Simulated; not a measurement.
Cd started on a Te site in zincblende CdTe, 64 atoms, charge 0

Computed with DFT, PBEsol, PAW, plane waves.

Command:

```sh
dft run in.yaml --threads 8 --pin off --max-ram 118750MiB --runs-dir r --events-out ev --progress --plain --backend cuda --devices 0, --max-vram 170GiB
```

The input less its lattice and atoms:

```yaml
crystal:
  symmetry: { detect: false }
kpoints:
  mp_grid: { grid: [1, 1, 1], shift: [0.25, 0.25, 0.25] }
hamiltonian:
  xc: pbesol
scf:
  occupations: { method: fermi_dirac, width: 0.01 }
relax:
  f_tol: 0.03
  max_steps: 80
  escape_saddle: false
  adjacent_minimum: "off"
output:
  forces: true
  eigenvalues: true
  populations: true
```

Start:

```xyz
64
Lattice="12.9786 0.0000 0.0000 0.0000 12.9786 0.0000 0.0000 0.0000 12.9786" Properties=species:S:1:pos:R:3 pbc="T T T"
Cd   12.9744    0.0168   12.9735
Cd    0.0033    0.0246    6.4684
Cd    0.0076    6.4547   12.9417
Cd   12.9741    6.4797    6.4910
Cd    6.4991    0.0077    0.0095
Cd    6.4702   12.9690    6.4713
Cd    6.4899    6.5031    0.0091
Cd    6.4623    6.4576    6.4827
Cd    8.0870    8.0902    8.1106
Cd    3.2736    3.2596   12.9553
Cd    3.2535    3.2267    6.4825
Cd    3.2394    9.7363   12.9691
Cd    3.2305    9.7366    6.5047
Cd    9.7842    3.2387   12.9747
Cd    9.7066    3.2533    6.4927
Cd    9.7435    9.7341    0.0281
Cd    9.7435    9.7529    6.4953
Cd    3.2474    0.0096    3.2361
Cd    3.2474    0.0129    9.7230
Cd    3.2229    6.4885    3.2398
Cd    3.2416    6.4935    9.7491
Cd    9.7360   12.9500    3.2486
Cd    9.7350    0.0006    9.7173
Cd    9.7450    6.5046    3.2059
Cd    9.7079    6.4860    9.7482
Cd    0.0230    3.2860    3.2562
Cd    0.0203    3.2986    9.7130
Cd   12.9562    9.7392    3.2587
Cd    0.0024    9.7188    9.7196
Cd    6.5355    3.2694    3.2714
Cd    6.4827    3.2483    9.7606
Cd    6.4984    9.7425    3.2638
Cd    6.4652    9.7631    9.7179
Te    1.6252    1.6055    1.6359
Te    1.6057    1.6216    8.0957
Te    1.6238    8.1072    1.6266
Te    1.6214    8.1248    8.1086
Te    8.0929    1.6267    1.6261
Te    8.1202    1.6518    8.0906
Te    8.1504    8.0934    1.6142
Te    4.8797    4.8681    1.6471
Te    4.8832    4.8503    8.0856
Te    4.8791   11.3737    1.6327
Te    4.8893   11.3603    8.1091
Te   11.3576    4.9006    1.6350
Te   11.3526    4.9039    8.1122
Te   11.3603   11.3549    1.6140
Te   11.3494   11.3498    8.1080
Te    4.8611    1.6256    4.8794
Te    4.8595    1.6317   11.3467
Te    4.8722    8.1196    4.8693
Te    4.8411    8.1369   11.3371
Te   11.3639    1.6224    4.8699
Te   11.3432    1.6305   11.3727
Te   11.3723    8.1023    4.8929
Te   11.3658    8.1188   11.3657
Te    1.6123    4.8676    4.8710
Te    1.5779    4.9014   11.3772
Te    1.6438   11.3526    4.8652
Te    1.6518   11.3598   11.3636
Te    8.1059    4.8982    4.8711
Te    8.1554    4.8381   11.3422
Te    8.1042   11.3582    4.8577
Te    8.1092   11.3597   11.3503
```

Steps:

```csv
step,energy less the first (eV),largest force component (eV/Å)
start,0.000,0.487
1,-0.163,0.454
2,-0.421,0.081
3,-0.442,0.043
4,-0.447,0.042
5,-0.452,0.064
6,-0.473,0.120
7,-0.505,0.195
8,-0.581,0.177
9,-0.643,0.092
10,-0.649,0.160
11,-0.667,0.071
12,-0.675,0.102
13,-0.677,0.025
```

A structure on the way, about -0.42 eV from the start:

```xyz
64
Lattice="12.9786 0.0000 0.0000 0.0000 12.9786 0.0000 0.0000 0.0000 12.9786" Properties=species:S:1:pos:R:3 pbc="T T T"
Cd    0.0132    0.0189    0.0011
Cd    0.0154    0.0252    6.4641
Cd    0.0217    6.4823    0.0045
Cd   12.9763    6.4956    6.4862
Cd    6.4906    0.0096    0.0226
Cd    6.4844    0.0211    6.4793
Cd    6.4872    6.4971    0.0063
Cd    6.5037    6.4891    6.5364
Cd    8.0435    8.0452    8.0393
Cd    3.2543    3.2434   12.9681
Cd    3.2188    3.2104    6.4789
Cd    3.2755    9.7250   12.9661
Cd    3.2495    9.6971    6.4478
Cd    9.7396    3.2670   12.9735
Cd    9.6948    3.2473    6.4557
Cd    9.7512    9.7457    0.0443
Cd    9.8123    9.8490    6.5813
Cd    3.2418   12.9690    3.2282
Cd    3.2581   12.9707    9.7285
Cd    3.2132    6.5057    3.2098
Cd    3.2662    6.4585    9.6951
Cd    9.7292   12.9714    3.2634
Cd    9.7469    0.0544    9.7400
Cd    9.7002    6.4634    3.2554
Cd    9.8106    6.5400    9.8226
Cd   12.9725    3.2568    3.2455
Cd   12.9750    3.2790    9.7199
Cd   12.9623    9.7301    3.2755
Cd    0.0475    9.7395    9.7444
Cd    6.4997    3.2302    3.2148
Cd    6.4518    3.2538    9.7091
Cd    6.4514    9.6952    3.2661
Cd    6.5630    9.8550    9.8069
Te    1.6220    1.6359    1.6190
Te    1.6063    1.6090    8.1227
Te    1.5987    8.1384    1.6006
Te    1.6246    8.1037    8.1063
Te    8.1337    1.6107    1.6030
Te    8.0984    1.6282    8.1059
Te    8.1042    8.1136    1.6285
Te    4.8568    4.8693    1.6024
Te    4.8183    4.8155    8.0731
Te    4.8732   11.3379    1.6178
Te    4.8898   11.3127    8.0863
Te   11.3477    4.8814    1.6169
Te   11.2986    4.8967    8.0941
Te   11.3704   11.3714    1.6425
Te   11.4247   11.4238    8.1732
Te    4.8597    1.6116    4.8389
Te    4.8715    1.6055   11.3518
Te    4.8345    8.0561    4.8405
Te    4.9182    8.1098   11.2847
Te   11.3438    1.6236    4.8621
Te   11.3719    1.6599   11.3549
Te   11.2850    8.1160    4.9133
Te   11.3987    8.1632   11.3959
Te    1.6079    4.8690    4.8587
Te    1.6285    4.8753   11.3443
Te    1.6193   11.3494    4.8645
Te    1.6459   11.3592   11.3659
Te    8.0701    4.8369    4.8333
Te    8.0928    4.8984   11.3160
Te    8.0981   11.3107    4.9011
Te    8.1838   11.4131   11.4068
```

End:

```xyz
64
Lattice="12.9786 0.0000 0.0000 0.0000 12.9786 0.0000 0.0000 0.0000 12.9786" Properties=species:S:1:pos:R:3 pbc="T T T"
Cd    0.0196   12.9644    0.0176
Cd    0.0427   12.9602    6.4343
Cd    0.0145    6.5425    0.0091
Cd   12.8984    6.6340    6.4247
Cd    6.4412   12.9645    0.0432
Cd    6.4015    0.0783    6.3963
Cd    6.4410    6.6309   12.8980
Cd    6.4850    6.0937    6.4777
Cd    8.0451    7.6239    8.0574
Cd    3.2199    3.2866   12.9618
Cd    3.1130    3.2420    6.4317
Cd    3.3633    9.6684   12.8674
Cd    3.2989    9.6888    6.4856
Cd    9.7338    3.2942    0.0782
Cd    9.7000    3.1617    6.4502
Cd    9.7198    9.7263    0.0140
Cd    9.1993   10.1010    7.1695
Cd    3.2209   12.9446    3.2167
Cd    3.2459   12.9457    9.7445
Cd    3.2538    6.5416    3.2485
Cd    3.3698    6.6066    9.7733
Cd    9.7481   12.9413    3.2483
Cd    9.8370    0.1160    9.8287
Cd    9.7894    6.6109    3.3682
Cd    9.9011    6.1338    9.8941
Cd   12.9661    3.2859    3.2153
Cd    0.0804    3.2955    9.7297
Cd   12.8713    9.6601    3.3614
Cd    0.0151    9.7224    9.7168
Cd    6.4370    3.2460    3.1123
Cd    6.4534    3.1604    9.6974
Cd    6.4898    9.6870    3.2988
Cd    7.1140   10.0749    9.2502
Te    1.6207    1.6426    1.6157
Te    1.6086    1.5830    8.1109
Te    1.6273    8.1792    1.6203
Te    1.6361    8.0993    8.1055
Te    8.1169    1.5839    1.6114
Te    8.1066    1.5649    8.1027
Te    8.1129    8.1005    1.6356
Te    4.8489    4.9509    1.5459
Te    4.7324    4.7350    8.1433
Te    4.8614   11.2898    1.6412
Te    4.8856   11.3814    8.0711
Te   11.3390    4.9668    1.6551
Te   11.3942    4.8009    8.0025
Te   11.3732   11.3173    1.6268
Te   11.4170   11.4589    8.1765
Te    4.7880    1.6916    4.7836
Te    4.8301    1.5961   11.3835
Te    4.9538    8.0042    4.9518
Te    5.1508    8.3270   11.0820
Te   11.3864    1.5973    4.8267
Te   11.4321    1.7417   11.4282
Te   11.0842    8.3344    5.1489
Te   11.2979    8.0991   11.2968
Te    1.5514    4.9498    4.8429
Te    1.6609    4.9674   11.3326
Te    1.6440   11.2893    4.8542
Te    1.6272   11.3178   11.3674
Te    8.1524    4.7388    4.7262
Te    8.0098    4.7991   11.3881
Te    8.0766   11.3744    4.8900
Te    8.1835   11.4667   11.4174
```

Self-consistency was reached.

Time: 20 s of wall time on one NVIDIA GB200 with 8 processor threads, on a host shared with other runs; peak host memory 2.2 GiB.

Task: How much energy did the relaxation gain, and which atom moved most?

Result: 0.68 eV in 13 steps, from a start with small random displacements; atom 17 (Cd) moved 0.93 Å, the median atom 0.10 Å (drift of the whole cell removed).

The one k point has no symmetry partners, which can distort the end along one axis.
